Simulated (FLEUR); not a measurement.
## Collinear magnetic orders of 1 ML Co on W(001), 3 substrate layers with FLEUR

Wanted: the moments of 1 ML Co on W(001), 3 substrate layers and the energy of each order that was tried.

Method: LDA (VWN); all-electron FLAPW film, Dirac cores, scalar-relativistic bands, in FLEUR MaX-R8.1.

## Step 1: The structure

The cell holds 4 atoms: 3 W and 1 Co. Cell: a = 3.165 Å, b = 3.165 Å, c = 18.528 Å, α = 90.0°, β = 90.0°, γ = 90.0°. Pseudomorphic film on a typed substrate lattice, hard-sphere layer spacings, unrelaxed. Vacuum lies along c.

## Step 2: Start 1: ferro +

The parallel start comes first: it shows whether parallel moments hold.

inpgen writes inp.xml from crystal.txt; cutoffs, mixing, functional, smearing and local orbitals are then set in the file. The k list default-1 (kpts.xml, not shown) is a Γ-centred 8×8×1 mesh; where the ranks do not divide the number of points, some are split in two of half the weight.

inp.xml

```
<?xml version="1.0" encoding="UTF-8" standalone="no"?>
<fleurInput fleurInputVersion="0.39">
   <comment>
      CoW3
   </comment>
   <calculationSetup>
      <cutoffs Kmax="3.6" Gmax="10.8" GmaxXC="10.8" numbands="0"/>
      <scfLoop itmax="120" minDistance="0.00002" maxIterBroyd="15" imix="Anderson" alpha="0.03" precondParam="0.0" spinf="2.0" sdNocoIR="T"/>
      <coreElectrons ctail="T" frcor="F" kcrel="0" coretail_lmax="0"/>
      <xcFunctional name="vwn" relativisticCorrections="F"/>
      <magnetism jspins="2"/>
      <soc l_soc="F" theta="0.0" phi="0.0" spav="F"/>
      <expertModes spex="0" secvar="F"/>
      <geometryOptimization l_f="F" forcealpha="1.0" forcemix="BFGS" epsdisp="0.00001" epsforce="0.00001"/>
      <ldaU l_linMix="F" mixParam="0.05" spinf="1.0"/>
   </calculationSetup>
   <cell>
      <bzIntegration valenceElectrons="59.0" mode="hist" fermiSmearingEnergy="0.00183747">
         <kPointListSelection listName="default-1"/>
         <xi:include xmlns:xi="http://www.w3.org/2001/XInclude" href="kpts.xml"> </xi:include>
      </bzIntegration>
      <xi:include xmlns:xi="http://www.w3.org/2001/XInclude" href="sym.xml"> </xi:include>
      <filmLattice scale="1.0" dVac="14.06" dTilda="16.56">
         <bravaisMatrixFilm>
            <row-1>    5.9803973692603734     0.0000000000000000</row-1>
            <row-2>    0.0000000000000000     5.9803973692603734</row-2>
         </bravaisMatrixFilm>
         <vacuumEnergyParameters vacuum="1" spinUp="-.25" spinDown="-.25"/>
         <vacuumEnergyParameters vacuum="2" spinUp="-.25" spinDown="-.25"/>
      </filmLattice>
   </cell>
   <atomSpecies>
      <species name="Tungsten (W)" element="W" atomicNumber="74">
         <mtSphere radius="2.35" gridPoints="777" logIncrement="0.017"/>
         <atomicCutoffs lmax="6" lnonsphr="4"/>
         <electronConfig flipSpins="F">
            <coreConfig>(1s1/2) (2s1/2) (2p1/2) (2p3/2) (3s1/2) (3p1/2) (3p3/2) (4s1/2) (3d3/2) (3d5/2) (4p1/2) (4p3/2) (4d3/2) (4d5/2) (4f5/2) (4f7/2)</coreConfig>
            <valenceConfig>(5s1/2) (5p1/2) (5p3/2) (6s1/2) (5d3/2) (5d5/2)</valenceConfig>
            <stateOccupation state="(5d3/2)" spinUp="0.800000" spinDown="0.800000"/>
            <stateOccupation state="(5d5/2)" spinUp="1.200000" spinDown="1.200000"/>
         </electronConfig>
         <energyParameters s="6" p="6" d="5" f="5"/>
         <lo type="SCLO" l="0" n="5" eDeriv="0"/>
         <lo type="SCLO" l="1" n="5" eDeriv="0"/>
      </species>
      <species name="Cobalt (Co2.000" element="Co" atomicNumber="27">
         <mtSphere radius="2.35" gridPoints="777" logIncrement="0.016"/>
         <atomicCutoffs lmax="6" lnonsphr="4"/>
         <electronConfig flipSpins="F">
            <coreConfig>(1s1/2) (2s1/2) (2p1/2) (2p3/2)</coreConfig>
            <valenceConfig>(3s1/2) (3p1/2) (3p3/2) (4s1/2) (3d3/2) (3d5/2)</valenceConfig>
            <stateOccupation state="(3d3/2)" spinUp="1.5" spinDown="1.3"/>
            <stateOccupation state="(3d5/2)" spinUp="3.0" spinDown="1.2"/>
         </electronConfig>
         <energyParameters s="4" p="4" d="3" f="4"/>
         <lo type="SCLO" l="0" n="3" eDeriv="0"/>
         <lo type="SCLO" l="1" n="3" eDeriv="0"/>
      </species>
   </atomSpecies>
   <atomGroups>
      <atomGroup species="Tungsten (W)">
         <filmPos label="                   1">.0000000000 .0000000000 -4.2783241851</filmPos>
         <force calculate="T" relaxXYZ="TTT"/>
      </atomGroup>
      <atomGroup species="Tungsten (W)">
         <filmPos label="                   2">1.000/2.000 1.000/2.000 -1.2881224519</filmPos>
         <force calculate="T" relaxXYZ="TTT"/>
      </atomGroup>
      <atomGroup species="Tungsten (W)">
         <filmPos label="                   3">.0000000000 .0000000000 1.7020442684</filmPos>
         <force calculate="T" relaxXYZ="TTT"/>
      </atomGroup>
      <atomGroup species="Cobalt (Co2.000">
         <filmPos label="                   4">1.000/2.000 1.000/2.000 4.2783241851</filmPos>
         <force calculate="T" relaxXYZ="TTT"/>
      </atomGroup>
   </atomGroups>
   <output dos="F" band="F" slice="F">
      <bandDOS minEnergy="-.5*Htr" maxEnergy="0.5*Htr" sigma="0.015" storeEVData="T"/>
      <plotting iplot="0" polar="F">
         <plot TwoD="T" vec1="  1.0  0.0  0.0" vec2="  0.0  1.0  0.0" vec3="  0.0  0.0  1.0" zero="  0.0  0.0 -0.5" file="plot"/>
      </plotting>
      <moessbauerParams electricFieldGradient="F" isomerShift="F" coreHyperfine="F" valenceHyperfine="F"/>
   </output>
</fleurInput>
```

crystal.txt

```
CoW3
&input film=T cartesian=F /
3.16469000000  0.00000000000  0.00000000000
0.00000000000  3.16469000000  0.00000000000
0.00000000000  0.00000000000  1.00000000000
1.8897261246
1.0 1.0 1.0

4
74 0.00000000000  0.00000000000  -4.27832418511
74 0.50000000000  0.50000000000  -1.28812245194
74 0.00000000000  0.00000000000  1.70204426838
27 0.50000000000  0.50000000000  4.27832418511 : 2.000

&kpt div1=8 div2=8 div3=1 gamma=T /
```

On the command line:

```console
$ OMP_NUM_THREADS=1 inpgen -f crystal.txt > inpgen.log  # inp.xml is then edited as shown
$ OMP_NUM_THREADS=1 mpirun -n 4 fleur_MPI > fleur.log
```

The log of the run:

```text
Welcome to FLEUR        (www.flapw.de)
      MaX-Release 8.1          (www.max-centre.eu)

 ========== k-point set info ==========
 Selected k-point list: default-1
 k-point list type: mesh
 0 x 0 x 0
 Number of k points: 16

 ------------Calculation Setup---------------------------
 Number of MPI-tasks      :            4
 Number of PE/node        :            4
 Number of OMP-threads    :            1
 k-points in parallel     :            4
 pe's per k-point         :            1
 No of k-point loops      :            4
 Eigenvalue solver        :       lapack
 Number of basis functions:          503
 Approximate size of matrices (H+S) per k-point:         0.008 GB
 --------------------------------------------------------
 Iteration:     1   Distance:      14.94493323 me/bohr^3
 Iteration:     2   Distance:      17.21066353 me/bohr^3
 Iteration:     3   Distance:      15.13078607 me/bohr^3
 Iteration:     4   Distance:      16.52330305 me/bohr^3
 Iteration:     5   Distance:       9.73141641 me/bohr^3
 Iteration:     6   Distance:       9.74539569 me/bohr^3
 Iteration:     7   Distance:      13.51398880 me/bohr^3
 Iteration:     8   Distance:       9.50290457 me/bohr^3
 Iteration:     9   Distance:       8.93883526 me/bohr^3
 Iteration:    10   Distance:       9.26887780 me/bohr^3
[... 44 iterations left out ...]
 Iteration:    55   Distance:       0.00025204 me/bohr^3
 Iteration:    56   Distance:       0.00015357 me/bohr^3
 Iteration:    57   Distance:       0.00008853 me/bohr^3
 Iteration:    58   Distance:       0.00005741 me/bohr^3
 Iteration:    59   Distance:       0.00010830 me/bohr^3
 Iteration:    60   Distance:       0.00009864 me/bohr^3
 Iteration:    61   Distance:       0.00008330 me/bohr^3
 Iteration:    62   Distance:       0.00007110 me/bohr^3
 Iteration:    63   Distance:       0.00005452 me/bohr^3
 Iteration:    64   Distance:       0.00001976 me/bohr^3

 ********************************************************************
 Run finished successfully
 Stop message:
   all done
 ********************************************************************

--- out.xml (last complete iteration) ---
<iteration numberForCurrentRun="   64" overallNumber="   64">
         [... left out ...]
         <bandgap value="0.0220037218" units="eV"/>
         <sumValenceSingleParticleEnergies value="-74.0953498390" units="Htr"/>
         <FermiEnergy value="-0.1768118606" units="Htr"/>
         <valenceDensity>
            <mtCharges spin="1">
               <mtCharge atomType="1" total="5.6813121" s="1.1550042" p="3.0104850" d="1.5044836" f="0.0096101"/>
               <mtCharge atomType="2" total="5.7568823" s="1.1651119" p="3.0681619" d="1.5017119" f="0.0185021"/>
               <mtCharge atomType="3" total="5.7047596" s="1.1584615" p="3.0580084" d="1.4677815" f="0.0172823"/>
               <mtCharge atomType="4" total="8.4027015" s="1.2183942" p="3.1353845" d="4.0394904" f="0.0073683"/>
            </mtCharges>
            <mtCharges spin="2">
               <mtCharge atomType="1" total="5.6853360" s="1.1548377" p="3.0132551" d="1.5057067" f="0.0097799"/>
               <mtCharge atomType="2" total="5.7726100" s="1.1647271" p="3.0683796" d="1.5178660" f="0.0182606"/>
               <mtCharge atomType="3" total="5.6931705" s="1.1595939" p="3.0622769" d="1.4504481" f="0.0177090"/>
               <mtCharge atomType="4" total="7.5998425" s="1.2045797" p="3.1266212" d="3.2588508" f="0.0077492"/>
            </mtCharges>
            <spinDependentCharge spin="1" total="29.9146638" interstitial="4.2045387" mtSpheres="25.5456555" vacuum1="0.0602840" vacuum2="0.1041856"/>
            <spinDependentCharge spin="2" total="29.0853365" interstitial="4.1979460" mtSpheres="24.7509590" vacuum1="0.0343363" vacuum2="0.1020951"/>
            <totalCharge value="59.0000002564"/>
         </valenceDensity>
         [... left out ...]
         <allElectronCharges>
            <spinDependentCharge spin="1" total="124.9146635" interstitial="4.2207871" mtSpheres="120.5293540" vacuum1="0.0602840" vacuum2="0.1042383"/>
            <spinDependentCharge spin="2" total="124.0853362" interstitial="4.2142026" mtSpheres="119.7346493" vacuum1="0.0343363" vacuum2="0.1021479"/>
            <totalCharge value="248.9999996548"/>
         </allElectronCharges>
         <magneticMomentsInMTSpheres units="muBohr">
            <globalMagMoment atomType="1" vec="0.00000   0.00000  -0.00402"/>
            <localMagMoment atomType="1" vec="0.00000   0.00000  -0.00402"/>
            <globalMagMoment atomType="2" vec="0.00000   0.00000  -0.01572"/>
            <localMagMoment atomType="2" vec="0.00000   0.00000  -0.01572"/>
            <globalMagMoment atomType="3" vec="0.00000   0.00000   0.01159"/>
            <localMagMoment atomType="3" vec="0.00000   0.00000   0.01159"/>
            <globalMagMoment atomType="4" vec="0.00000   0.00000   0.80286"/>
            <localMagMoment atomType="4" vec="0.00000   0.00000   0.80286"/>
         </magneticMomentsInMTSpheres>
         <moessbauerParams unitsHFF="kG" unitsIS="e/bohr^3" unitsEFG="Htr/bohr^2">
         </moessbauerParams>
         <totalEnergy value="   -49861.2484913339" units="Htr">
            <sumOfEigenvalues value="   -30615.4777661419">
               <coreElectrons value="-30541.3824163029"/>
               <valenceElectrons value="-74.0953498390"/>
            </sumOfEigenvalues>
            <densityCoulombPotentialIntegral value="-85294.5400944586"/>
            <densityEffectivePotentialIntegral value="-86628.1533137334"/>
            <chargeDenXCDenIntegral value="-1004.8715959615"/>
            <FockExchangeEnergyValence value="0.0000000000"/>
            <FockExchangeEnergyCore value="0.0000000000"/>
            <atomTypeDependentContributions atomType="1">
               <electronNucleiInteractionDifferentMTs value="20153.8791430123"/>
               <MadelungTerm value="-30.0420364929"/>
            </atomTypeDependentContributions>
            <atomTypeDependentContributions atomType="2">
               <electronNucleiInteractionDifferentMTs value="20156.9666093037"/>
               <MadelungTerm value="-27.3049516507"/>
            </atomTypeDependentContributions>
            <atomTypeDependentContributions atomType="3">
               <electronNucleiInteractionDifferentMTs value="20154.2832165193"/>
               <MadelungTerm value="-29.3484532670"/>
            </atomTypeDependentContributions>
            <atomTypeDependentContributions atomType="4">
               <electronNucleiInteractionDifferentMTs value="1666.4382500164"/>
               <MadelungTerm value="-3.5197354722"/>
            </atomTypeDependentContributions>
            <tkbTimesEntropy value="0.0014216053"/>
            <freeEnergy value="-49861.2499129391"/>
            <extrapolationTo0K value="-49861.2492021365"/>
         </totalEnergy>
         <densityConvergence units="me/bohr^3">
            <chargeDensity spin="1" distance="0.0000110064"/>
            <chargeDensity spin="2" distance="0.0000121478"/>
            <overallChargeDensity distance="0.0000121231"/>
            <spinDensity distance="0.0000197598"/>
         </densityConvergence>
      </iteration>
```

Run time: 86 s. Hardware: 4 MPI ranks of AMD EPYC 7R13 (Zen 3), shared host; peak memory 0.33 GiB.

Spin moment in the muffin-tin sphere by atom:

| atom | spin moment in the muffin-tin sphere (μB) |
| --- | --- |
| W1 | -0.004 |
| W2 | -0.016 |
| W3 | 0.012 |
| Co4 | 0.803 |

Read from the output:

* free energy: -1356793.7301 eV
* program's band gap on this mesh (in a metal only a level spacing): 0.02200 eV
* magnetization: 0.8293 μB
* final state: ferromagnetic

After 64 cycles the largest moment stands at 0.803 μB.

(Continued in part 2 of 3.)

[Logs and program files are shortened in this print: banners, set-up blocks, solver, clock and traceback lines can be left out without a mark of their own.]

[Logs are printed without paths, hosts, clocks, repeated set-up lines and the standing remarks that a program may print on its own settings, such as how far it seeks lower states.]

[Hosts, paths, dates, database ids (printed as entryN), source tags and the programs' standing remarks are cut or masked in the printed files.]

[Where a cell is said to come from a database of computed structures, the database is the Materials Project.]
